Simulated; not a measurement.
Input

```yaml
crystal:
  lattice:
    - [3.3571480539, 0.0, 0.0]
    - [-1.678574027, 2.907375499, 0.0]
    - [0.0, 0.0, 5.2650721293]
  atoms:
    - { symbol: Sc, position: [0.3333333333, 0.6666666667, 0.25] }
    - { symbol: Sc, position: [0.6666666667, 0.3333333333, 0.75] }
hamiltonian:
  xc: rpbe
  pseudopotentials:
    kind: paw
    paw:
      Sc: "pseudopotentials/Sc.paw"
basis:
  ecutwfc: 420
  fft_grid_basis: typed
kpoints:
  mp_grid: { grid: [18, 18, 10], shift: [0, 0, 0] }
magnetization:
  spin_polarized: false
scf:
  occupations: { method: fermi_dirac, width: 0.1 }
```

Output

```
Engine: dft, x86_64-unknown-linux-gnu
Pseudopotentials: kind: paw
Pseudopotential: Sc, paw, valence charge 11, recommended cutoff 420 eV (normal) 
Functional definition: RPBE
  parameter kappa = 0.804
  parameter beta = 0.06672455060314922
  exchange = rpbe_x(kappa = kappa, mu = beta*pi^2/3)
  correlation = pbe_c(beta = beta)
Crystal: 2 atoms, lattice volume = 51.390 Å³
Basis set: ecut = 420 eV, 989 PW (Γ)
Bands: 15, of which v1, the nominal top of the filled ones, is band 11 counted from 1 (10 counted from 0)
Symmetry: 24 space group operations
Space group: P63/mmc (ITA 194), of the structure as read, at distance tolerance 3.7e-5 Å
k-points: 222 of 3240
Non-local potential: Sc, projectors of the file, l = 0: 3, l = 1: 2, l = 2: 3, l = 3: 1
PAW form: soft (Blöchl's): semilocal exchange-correlation on the pseudo side does not see the compensation charge
PAW frozen core: Sc, regenerated for the run's functional, and the local potential with it (the file was generated under x = pbe(κ = 0.804, μ = 0.2195149727645171), c = pbe(β = 0.06672455060314922))
PAW one-centre angular grid: Sc, 590 points (default); XC on 64 Gauss nodes
Initial density: superposition of atomic densities (neutral atoms: chi_scale 0, normalization atom), corrected by the library's trained network
Initial wavefunctions: pseudopotential atomic-orbital guess
Functional: x = rpbe, c = pbe(β = 0.06672455060314922)
SCF iter   1: F=—  HF=-4280.381199 eV  |F-HF|=—  |Δ(HF+E_count)|=         —  Δρ=2.47e-3  dr2=2.55e-3  ethr=1.77e-3  ⟨swp⟩=3.1  Hψ=13736  notcnv=0
SCF iter   2: F=—  HF=-4280.381287 eV  |F-HF|=—  |Δ(HF+E_count)|=   8.81e-5  Δρ=1.61e-3  dr2=1.25e-3  ethr=1.16e-5  ⟨swp⟩=1.0  Hψ=5106  notcnv=0
SCF iter   3: F=—  HF=-4280.381684 eV  |F-HF|=—  |Δ(HF+E_count)|=   3.97e-4  Δρ=1.10e-4  dr2=5.32e-6  ethr=5.69e-6  ⟨swp⟩=2.3  Hψ=4464  notcnv=0
SCF iter   4: F=—  HF=-4280.381685 eV  |F-HF|=—  |Δ(HF+E_count)|=   7.38e-7  Δρ=1.99e-5  dr2=7.15e-8  ethr=2.42e-8  ⟨swp⟩=2.2  Hψ=5099  notcnv=0
iter 5 did not close the SCF: its close was put off for the readings that it lacked (scf_convergence_deferred on its scf_iter line)
SCF iter   5: F=-4280.381685 eV  HF=-4280.381685 eV  |F-HF|=1.01e-9  |Δ(HF+E_count)|=   1.29e-7  Δρ=3.17e-6  dr2=4.55e-9  ethr=3.25e-10  ⟨swp⟩=3.0  Hψ=6399  notcnv=0
SCF iter   6: F=-4280.381685 eV  HF=-4280.381685 eV  |F-HF|=6.49e-10  |Δ(HF+E_count)|=  8.38e-10  Δρ=1.27e-6  dr2=7.13e-10  ethr=2.07e-11  ⟨swp⟩=1.0  Hψ=9997  notcnv=0
SCF 1 converged in 6 iterations: F = -4280.381685 eV  dr2 = 7.13e-10
SCF converged after 6 iterations
Free energy (F): -4280.381685 eV
Harris-Foulkes:  -4280.381685 eV  (|F-HF|=6.49e-10)
Internal energy: -4280.251639 eV  (E = F + TS)
E sigma→0 (E₀):  -4280.316662 eV
Entropy (-TS):   -0.130046 eV (-65.023 meV/atom)
Fermi energy:    8.904089 eV
--- Per-component energies (eV) ---
  E_band       = -348.346845
  E_kinetic    = 519.533586
  E_local      = -1719.074605  (includes V_loc(G=0)·N_el)
  E_nonlocal   = 163.958510
  E_hartree    = 587.478671
  E_xc         = -208.350532
  E_vxc        = -256.994975  (∫ρ·V_xc dr)
  E_paw        = -1918.756752  (= ΣΔE_a)
  E_vpaw       = -230.727974  (= ΣTr[D̂ρ^β])
  E_aug_tail   = 0.000020  (compensation charges beyond the density's cutoff)
  E_ewald      = -1704.936341
  E_core_change = -0.104196  (= ΣΔE_core)
  E_smearing   = -0.130046  (= −TS)
  E_closure    = -0.000000  (closes the sum)
  Σ components = -4280.381685   (vs F -4280.381685, Δ=0.00e0)
```

A run of the calculation behind this (2 atoms in its input) took 1.9 s (wall time) on 4 threads (processor not recorded). The program was a development build.
